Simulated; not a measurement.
## How long does this run take?

```yaml
crystal:
  lattice:
    - [2.9209999115, 0.0, 0.0]
    - [-1.4604999557, 2.5296601278, 0.0]
    - [0.0, 0.0, 10.459]
  atoms:
    - { symbol: Li, position: [0.0, 0.0, 0.0] }
    - { symbol: Li, position: [0.0, 0.0, 0.5] }
    - { symbol: Nb, position: [0.3333333333, 0.6666666667, 0.75], spin: 2.0 }
    - { symbol: Nb, position: [0.6666666667, 0.3333333333, 0.25], spin: 2.0 }
    - { symbol: O, position: [0.3333333333, 0.6666666667, 0.1232868525] }
    - { symbol: O, position: [0.6666666667, 0.3333333333, 0.6232868525] }
    - { symbol: O, position: [0.3333333333, 0.6666666667, 0.3767131475] }
    - { symbol: O, position: [0.6666666667, 0.3333333333, 0.8767131475] }
magnetization:
  spin_polarized: true
kpoints:
  mp_grid: { grid: [12, 12, 3] }
scf:
  occupations: { method: fermi_dirac, width: 0.02 }
hamiltonian:
  xc: r2scan
  pseudopotentials: { kind: paw }
output:
  forces: true
  stress: true
  populations: true
  efg:
    quadrupole_moments_barn: { Li: -0.0401, Nb: -0.32, O: -0.02558 }
    contact_densities: true
```

```sh
dft run input.yaml --threads 1 --pin off --max-ram 3072MiB --backend cpu --events-out ev --progress --plain --runs-dir out
```

It runs on 1 thread of Intel Xeon Platinum 8488C (Sapphire Rapids) (x86_64; 16 cores open to the job, memory cap 3.0 GiB, no GPU), a shared host with a load of 0.3 a core.

(1) How much time and memory should be set aside?

Answers

(1) About 34 s of wall time (34 s of CPU time) and 0.79 GiB. The run holds 56 valence electrons in 38 bands, about 1983 plane waves a k-point and 38 irreducible k-points, and took 17 SCF iterations. Times on a shared host vary by tens of per cent.
